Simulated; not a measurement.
Calculated with an electronic-structure code: LaBi3, settings compared

Launch command:

```bash
dft run input.yaml --threads 1 --pin off --max-ram 2560MiB --backend cpu --events-out ev --progress --plain --runs-dir out
```

Input:

```yaml
crystal:
  lattice:
    - [5.000525, 0.0, 0.0]
    - [0.0, 5.000525, 0.0]
    - [0.0, 0.0, 5.000525]
  atoms:
    - { symbol: Bi, position: [0.0, 0.5, 0.5] }
    - { symbol: Bi, position: [0.5, 0.0, 0.5] }
    - { symbol: Bi, position: [0.5, 0.5, 0.0] }
    - { symbol: La, position: [0.0, 0.0, 0.0] }
  symmetry: { tolerance: 0.0003 }
kpoints:
  mp_grid: { grid: [4, 4, 4], shift: [0, 0, 0] }
magnetization:
  spin_polarized: false
scf:
  occupations: { method: fermi_dirac }
hamiltonian:
  pseudopotentials: { kind: paw }
  xc: pbe
basis:
  ecutwfc: 420
output:
  forces: true
  stress: true
  eigenvalues: true
  write_density: true
  write_potential: true
  elf: true
  volumetric_format: npy
```

Origin of the cell: a known structure type with other elements, at an estimated volume, so it need not be a known compound.

The smearing width isn't typed, so it takes its default of 0.1 eV.

Output of this run (shortened):

```
SCF iter   1: F=—  HF=-43442.064904 eV  Δρ=2.35e-3  dr2=1.51e-2
SCF iter   2: F=—  HF=-43442.063167 eV  Δρ=1.49e-3  dr2=6.82e-3
SCF iter   3: F=—  HF=-43442.061498 eV  Δρ=2.78e-4  dr2=1.86e-4
SCF iter   4: F=—  HF=-43442.061495 eV  Δρ=1.21e-4  dr2=2.42e-5
SCF iter   5: F=—  HF=-43442.061460 eV  Δρ=2.65e-5  dr2=8.19e-7
SCF iter   6: F=-43442.061460 eV  HF=-43442.061460 eV  Δρ=6.98e-6  dr2=5.49e-8
SCF 1 converged in 6 iterations: F = -43442.061460 eV  dr2 = 5.49e-8
SCF converged after 6 iterations
Free energy (F): -43442.061460 eV
Harris-Foulkes:  -43442.061460 eV  (|F-HF|=3.35e-8)
Internal energy: -43441.987313 eV  (E = F + TS)
E sigma→0 (E₀):  -43442.024387 eV
Entropy (-TS):   -0.074147 eV (-18.537 meV/atom)
Fermi energy:    12.359194 eV
--- Per-component energies (eV) ---
  E_band       = -255.926483
  E_kinetic    = 1099.714556
  E_local      = -4576.490316  (includes V_loc(G=0)·N_el)
  E_nonlocal   = 1775.102522
  E_hartree    = 1474.922864
  E_xc         = -593.386990
  E_vxc        = -580.867099  (∫ρ·V_xc dr)
  E_paw        = -37407.436137  (= ΣΔE_a)
  E_vpaw       = -923.228166  (= ΣTr[D̂ρ^β])
  E_aug_tail   = -0.001303  (compensation charges beyond the density's cutoff)
  E_ewald      = -5214.412509
  E_smearing   = -0.074147  (= −TS)
  Σ components = -43442.061460   (vs F -43442.061460, Δ=0.00e0)
--- Forces (eV/Å), atoms counted from 1 ---
  atom   1  Bi     0.000000    -0.000000     0.000000
  atom   2  Bi    -0.000000    -0.000000    -0.000000
  atom   3  Bi    -0.000000    -0.000000     0.000000
  atom   4  La    -0.000000     0.000000     0.000000
  max |Σ_I F_I| component: 0.0 eV/Å
--- Stress (GPa, compression-positive) ---
        0.650365      -0.000000       0.000000
        0.000000       0.650365       0.000000
        0.000000       0.000000       0.650365
  P = ⅓ Tr σ = 0.6504 GPa (6.504 kbar)
```

The same input was run again with these changes:

1. `kpoints.mp_grid.shift` [0, 0, 0] → [0.5, 0.5, 0.5]; `scf.initial_density.chi_scale` default → 0.0; `basis.xc_grid` default → 2
2. `kpoints.mp_grid.grid` [4, 4, 4] → [5, 5, 5]
3. `basis.ecutwfc` 420 → "700 eV"; `basis.ecutrho_ratio` default → 12
4. `scf.convergence.dr2_threshold` default → 1.0e-20; `scf.max_iter` default → 75

| run | end | SCF iterations | P (GPa) | max force component (eV/Å) | moment (μB) | ΔE(σ→0) (meV/atom) |
| --- | --- | --- | --- | --- | --- | --- |
| base | converged | 6 | 0.65 | 0.000 | – | 0 |
| 1 | converged | 7 | 0.74 | 0.000 | – | -10.71 |
| 2 | converged | 7 | 0.80 | 0.000 | – | 6.91 |
| 3 | converged | 6 | 0.65 | 0.000 | – | -1.25 |
| 4 | converged | 17 | 0.65 | 0.000 | – | 0.00 |

Energies are compared only where functional, datasets, charge and starting cell are the same.

Caveats of the base run: no spin-orbit coupling, though heavy elements are present; the k mesh is coarse if the cell is a metal.

The base run ran for 4.7 s on 1 thread of Arm Neoverse V1, on a shared host, peak memory 0.42 GiB, from the program's own first density.
